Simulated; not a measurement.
**Trial structures of Yb2B2Mo: starts and ends**

Computed with DFT PBE, scalar-relativistic, plane waves, PAW. Settings: cutoff 420 eV, Γ-centred meshes spaced at most about 0.3 Å⁻¹, and about 0.25 Å⁻¹ or finer for metals (2π included), Gaussian smearing. No spin polarisation in the final relaxations.

Each guess was relaxed in cell and atoms at zero pressure, within the symmetry of its start. These are static total energies at zero pressure. Coordination counts B atoms around Mo and Yb (those within 1.25 times the shortest such distance or 1.15 times the sum of covalent radii, 1.27 where that leaves under three; a plus sign parts nearer from farther groups; the shortest distance is added where it exceeds 1.18 times the sum of covalent radii; a slash parts the counts of unlike sites).

```csv
guess,made from,start group,V start (Å³/atom),end group,V end (Å³/atom),coordination at the end,gap on mesh (eV),E over the lowest end (meV/atom)
1,random cell,P6/mmm,30.0,P6/mmm,22.3,"Yb 6 from 3.6 Å, Mo 6",0,755
2,Sr2ZnN2 type,I4/mmm,16.0,?,?,?,?,?
3,random cell,P-6m2,19.2,P-6m2,16.6,"Yb 3/2+3, Mo 2+3",0,402
4,Na2PtC2 type,P-3m1,18.3,P-3m1,19.7,"Yb 3, Mo 2",0,384
5,YbCo2Ge2 type,I4/mmm,15.5,I4/mmm,15.0,"Yb 4, Mo 8",0,647
6,EuAl2Si2 type,P-3m1,19.2,P-3m1,17.2,"Yb 3, Mo 6",0,0
```

Guess 2 as it starts:

```cif
data_structure
_symmetry_space_group_name_H-M 'P 1'
_symmetry_Int_Tables_number 1
_cell_length_a 6.5611
_cell_length_b 6.5611
_cell_length_c 6.5611
_cell_angle_alpha 147.811
_cell_angle_beta 147.811
_cell_angle_gamma 46.164
_cell_volume 79.87
loop_
_atom_site_label
_atom_site_type_symbol
_atom_site_fract_x
_atom_site_fract_y
_atom_site_fract_z
_atom_site_occupancy
Yb1 Yb 0.65834 0.65834 0.00000 1
Yb2 Yb 0.34166 0.34166 0.00000 1
B1 B 0.85725 0.85725 0.00000 1
B2 B 0.14275 0.14275 0.00000 1
Mo1 Mo 0.00000 0.00000 0.00000 1
```

Task: Predict the end of this guess and its energy over the lowest end.

Result: It ends in space group I4/mmm (No. 139), with a = 3.696 Å, c = 13.384 Å, 18.3 Å³/atom and no gap. It lies 0.42 eV/atom over the lowest end, above guess 3 and below guess 5. Counting B atoms around Mo and Yb, this end has Yb 5, Mo 2 and the lowest (guess 6) has Yb 3, Mo 6.

```
CELL_PARAMETERS angstrom
-1.84792 1.84792 6.69196
1.84792 -1.84792 6.69196
1.84792 1.84792 -6.69196
ATOMIC_POSITIONS crystal
Yb 0.64609 0.64609 0.00000
Yb 0.35391 0.35391 0.00000
B 0.84899 0.84899 0.00000
B 0.15101 0.15101 0.00000
Mo 0.00000 0.00000 0.00000
```

Energies over the elements count from the elements' standard structures at the same level, with no fitted energy shifts.

Task: Is the lowest end bound against the elements?

Result: Too close to call: its formation energy is +0.02 eV/atom. The formation energy is too near zero to say whether this cell lies below the elements.

For metals, differences of a few meV/atom aren't resolved. The 4f shell of Yb is treated without a Hubbard U. Trial moments died out on the coarse mesh in P-3m1, P-6m2, I4/mmm and P6/mmm; another magnetic start might hold. Cells relaxed within their symmetry can be saddle points. A lower structure may well exist outside this small set. Some types were kept out of the candidates beforehand, so the set may lack a known form.

Wall time of the runs with 5 atoms in the input, where recorded: PBE single point (12 runs), 11 s to 1.8 min each; PBE cell relaxation (6 runs), 2.4 to 12 min each. They ran on one thread of Arm Neoverse N1. Launch command: `dft run input.yaml --threads 1 --pin off --max-ram 2560MiB --backend cpu --events-out ev --progress --plain --runs-dir out`. The times give a sense of scale, and aren't a controlled comparison. The hosts were shared with other jobs. The program was a development build.
